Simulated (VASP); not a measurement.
# Cd₇Te₈: nudged elastic band

Cd₇Te₈, defect, 15 atoms in the cell. PBE, nudged elastic band; PAW potentials Te, Cd (PBE set).

Path: a Cd atom hops into a neighbouring Cd vacancy; Moving images: 1.

## Input

INCAR.step1:
```
  PREC = Normal
  ENCUT = 300
  EDIFF = 1E-6
  ISMEAR = 0
  SIGMA = 0.05
  LREAL = F
  LASPH = T
  NELM = 100
  ALGO = Normal
  LWAVE = F
  LCHARG = F
  ISYM = 0
  IBRION = 2
  NSW = 100
  ISIF = 2
  EDIFFG = -0.02
  POTIM = 0.5
  KPAR = 8
```

INCAR.step3, as INCAR.step1 but for:
```
- IBRION = 2
- ISIF = 2
- EDIFFG = -0.02
- POTIM = 0.5
+ IBRION = 1
+ POTIM = 0.3
+ EDIFFG = -0.05
+ SPRING = -5
+ IMAGES = 1
```

KPOINTS:
```
k-points
0
Gamma
  3 3 3
```

00/POSCAR:
```
Cd7Te8
1.0
    0.0000000000      6.1892180000      6.0906520000
    0.0000000000     -6.1892180000      6.0906520000
    6.1305820000      0.0000000000     -6.0906520000
Te Cd
8 7
Direct
    0.4987817994      0.2512179243      0.5000003615
    0.0019219950      0.7480783584      0.4999996657
    0.0026722142      0.2344625430      0.9871133842
    0.5155373262      0.7473278335      0.0128865519
    0.4948684585      0.7665317196      0.5000099476
    0.9834679865      0.2551318702      0.4999900852
    0.9991486177      0.7508512536      0.9999997679
    0.4991596419      0.2508405455      0.0000002346
    0.7499228630      0.0000771558      0.5000000469
    0.7634435102      0.4885666747      0.0020047198
    0.2614332728      0.9865564559      0.9979952001
    0.7327900170      0.5149130348      0.5000039598
    0.2350868729      0.0172099760      0.4999960256
    0.2491257095      0.5008742878      0.0000000042
    0.7491247153      0.0008753670      0.0000000452
```

01/POSCAR:
```
Cd7Te8
1.0
    0.0000000000      6.1892180000      6.0906520000
    0.0000000000     -6.1892180000      6.0906520000
    6.1305820000      0.0000000000     -6.0906520000
Te Cd
8 7
Direct
    0.5184283610      0.2098131412      0.4999942568
    0.0256395354      0.7468710565      0.5000042995
    0.0158099185      0.2414855055      0.9913201143
    0.5244741226      0.7501594156      0.0086788626
    0.5131028603      0.7919887840      0.5000058958
    1.0058919188      0.2549311047      0.4999955946
    1.0157213216      0.7603162220      1.0086796542
    0.5070573452      0.2516428513     -0.0086786324
    0.7767978667     -0.0072789642      0.5000013654
    0.7749396815      0.4953469745      0.0052113163
    0.2697259693      0.9901322394      0.9947878066
    0.5157656199      0.5009009862      0.4999999628
    0.2547333894      0.0090809431      0.4999986374
    0.2565916966      0.5064550108     -0.0052113183
    0.7618053932      0.0116697292      0.0052121844
```

02/POSCAR:
```
Cd7Te8
1.0
    0.0000000000      6.1892180000      6.0906520000
    0.0000000000     -6.1892180000      6.0906520000
    6.1305820000      0.0000000000     -6.0906520000
Te Cd
8 7
Direct
    0.5366628416      0.2352701640      0.4999898299
    0.0480634316      0.7466703372      0.5000101505
    0.0323824233      0.2509505152      0.9999998194
    0.5323721259      0.7509616747      0.0000001890
    0.5327493394      0.7505840523      0.5000001463
    1.0296094665      0.2537237809      0.4999998829
    1.0288591986      0.7673391086      1.0128865229
    0.5159938493      0.2544744591     -0.0128865381
    0.7964444054     -0.0154080217      0.5000039528
    0.7824056859      0.5009276595     -0.0000000160
    0.2824067579      1.0009266076      1.0000000008
    0.2987412908      0.4868889552      0.4999960403
    0.2816083611      0.0017248575      0.4999999936
    0.2680878474      0.5132353370     -0.0020047112
    0.7700979753      0.0152455129      0.0020047370
```

POSCAR.step1:
```
Cd7Te8
1.0
    0.0000000000      6.1892180000      6.0906520000
    0.0000000000     -6.1892180000      6.0906520000
    6.1305820000      0.0000000000     -6.0906520000
Te Cd
8 7
Direct
    0.5080685000      0.2419315000      0.5000000000
    0.0080685000      0.7419315000      0.5000000000
    0.0080685000      0.2419315000      0.0000000000
    0.5080685000      0.7419315000      0.0000000000
    0.4919315000      0.7580685000      0.5000000000
    0.9919315000      0.2580685000      0.5000000000
    0.9919315000      0.7580685000      0.0000000000
    0.4919315000      0.2580685000      0.0000000000
    0.7635150000      0.9864850000      0.5000000000
    0.7635150000      0.4864850000      0.0000000000
    0.2635150000      0.9864850000      0.0000000000
    0.7364850000      0.5135150000      0.5000000000
    0.2364850000      0.0135150000      0.5000000000
    0.2364850000      0.5135150000      0.0000000000
    0.7364850000      0.0135150000      0.0000000000
```

POSCAR.step2:
```
Cd7Te8
1.0
    0.0000000000      6.1892180000      6.0906520000
    0.0000000000     -6.1892180000      6.0906520000
    6.1305820000      0.0000000000     -6.0906520000
Te Cd
8 7
Direct
    0.5080685000      0.2419315000      0.5000000000
    0.0080685000      0.7419315000      0.5000000000
    0.0080685000      0.2419315000      0.0000000000
    0.5080685000      0.7419315000      0.0000000000
    0.4919315000      0.7580685000      0.5000000000
    0.9919315000      0.2580685000      0.5000000000
    0.9919315000      0.7580685000      0.0000000000
    0.4919315000      0.2580685000      0.0000000000
    0.7635150000      0.9864850000      0.5000000000
    0.7635150000      0.4864850000      0.0000000000
    0.2635150000      0.9864850000      0.0000000000
    0.2635150000      0.4864850000      0.5000000000
    0.2364850000      0.0135150000      0.5000000000
    0.2364850000      0.5135150000      0.0000000000
    0.7364850000      0.0135150000      0.0000000000
```

Commands (each step's output is kept before the next begins):
```
cat potpaw_PBE.64/Te/POTCAR potpaw_PBE.64/Cd/POTCAR > POTCAR
cp INCAR.step1 INCAR
cp POSCAR.step1 POSCAR
mpirun -np 8 vasp_std > vasp.out
cp POSCAR.step2 POSCAR
mpirun -np 8 vasp_std > vasp.out
# 00 and 02 hold the relaxed ends, the second shifted as a whole so that the mean position stays; the images between are interpolated (pair-distance (IDPP))
cp INCAR.step3 INCAR
mpirun -np 8 vasp_std > vasp.out
```

## Result

- Barrier (eV): 0.420
- Barrier of the reverse step (eV): 0.420
- Energy of the second end over the first (eV): 0.000
- Top of the path (share of its length): 0.50
- Length of the path (Å): 4.43
- Steps of the band: 19
- Ionic steps, all stages: 53
- Electronic steps, all stages: 347

Energy along the relaxed band:

| Image | Distance along the path (Å) | Energy above the first end (eV) | Slope along the path (eV/Å) | Largest force across the path (eV/Å) |
|---|---|---|---|---|
| 0 | 0.000 | 0.000 | relaxed end |  |
| 1 | 2.216 | 0.421 | 0.000 | 0.046 |
| 2 | 4.431 | 0.000 | relaxed end |  |

The cell is TeCd (16 atoms) with one Cd atom missing.

The two ends have the same energy within 0.01 eV.

Limits: the cell holds 15 atoms, so the vacancy or interstitial meets its own images and the barrier isn't that of a lone defect; the middle image stays on the straight, symmetric line between the sites; a way around it wasn't tried; a single image in the middle can't show two humps with a dip between them, and says nothing of the springs.

VASP 6.6.1 took 1307 s on 8 cores (Intel Xeon Platinum 8259CL @ 2.50GHz (Skylake/Cascade Lake)), a shared host.
